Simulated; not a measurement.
Level of theory: DFT PBE, scalar-relativistic, plane waves, PAW. Several structures of Cs3Tl3N2 were relaxed, and the powder pattern of one of them was computed from 10° to 70° in 2θ (λ = 1.5406 Å; lines under 1 % are left out).

Cu Kα1 powder pattern (kinematic, no thermal factors).
2θ (°) (relative intensity): 13.21 (33), 15.14 (3), 15.50 (8), 16.53 (4), 20.15 (11), 20.42 (4), 21.73 (16), 25.31 (2), 25.52 (100), 26.61 (22), 29.62 (4), 30.55 (19), 30.94 (2), 31.30 (17), 33.41 (8), 33.44 (1), 34.11 (7), 34.43 (2), 34.62 (15), 35.59 (1), 36.89 (2), 37.03 (1), 37.51 (5), 40.07 (1), 40.39 (4), 40.95 (14), 41.53 (13), 44.04 (1), 44.30 (13), 46.32 (15), 46.44 (6), 48.61 (1), 49.14 (2), 49.36 (2), 50.27 (1), 50.37 (2), 51.33 (15), 51.48 (4), 51.96 (3), 52.31 (14), 52.43 (13), 52.80 (2), 54.81 (2), 56.62 (1), 56.95 (4), 57.86 (4), 58.96 (1), 59.65 (6), 59.97 (1), 61.49 (4), 63.59 (2), 64.06 (2), 64.48 (2), 65.28 (1), 65.30 (2), 65.61 (6), 66.45 (5), 66.96 (1)

Problem. Which structure gives it?
A.

```
Cs Tl N
1.0
     7.56221    0.00000    0.00000
    -3.78111    6.54907    0.00000
     0.00000    0.00000    5.62211
Cs Tl N
3 3 2
Direct
  0.33083 0.00000 0.50000
  0.66917 0.66917 0.50000
  0.00000 0.33083 0.50000
  0.64620 0.00000 0.00000
  0.35380 0.35380 0.00000
  0.00000 0.64620 0.00000
  0.33333 0.66667 0.00000
  0.66667 0.33333 0.00000
```

B.

```
Cs Tl N
1.0
     4.00480    2.31217    6.41633
    -4.00480    2.31217    6.41633
     0.00000   -4.62435    6.41633
Cs Tl N
3 3 2
Direct
  0.50000 0.50000 0.00000
  0.00000 0.50000 0.50000
  0.50000 0.00000 0.50000
  0.00000 0.00000 0.50000
  0.50000 0.00000 0.00000
  0.00000 0.50000 0.00000
  0.47069 0.47069 0.47069
  0.52931 0.52931 0.52931
```

C.

```
Cs Tl N
1.0
     5.71133    0.00000    0.00000
     0.00000    5.84764    0.00000
     0.00000    0.00000   13.38869
Cs Tl N
3 3 2
Direct
  0.50000 0.50000 0.71730
  0.50000 0.50000 0.28270
  0.00000 0.50000 0.00000
  0.00000 0.50000 0.50000
  0.50000 0.00000 0.00000
  0.50000 0.00000 0.50000
  0.00000 0.00000 0.95649
  0.00000 0.00000 0.04351
```

Solution. C. Its strongest line, at 2θ = 25.52°, has d = λ/(2 sin θ) = 3.488 Å and is the (1 1 2) reflection of the conventional Pmmm cell with a = 5.711 Å, b = 5.848 Å, c = 13.389 Å. The others have their strongest lines at 28.4° (A); 27.3° (B).

The cells needn't be stable.
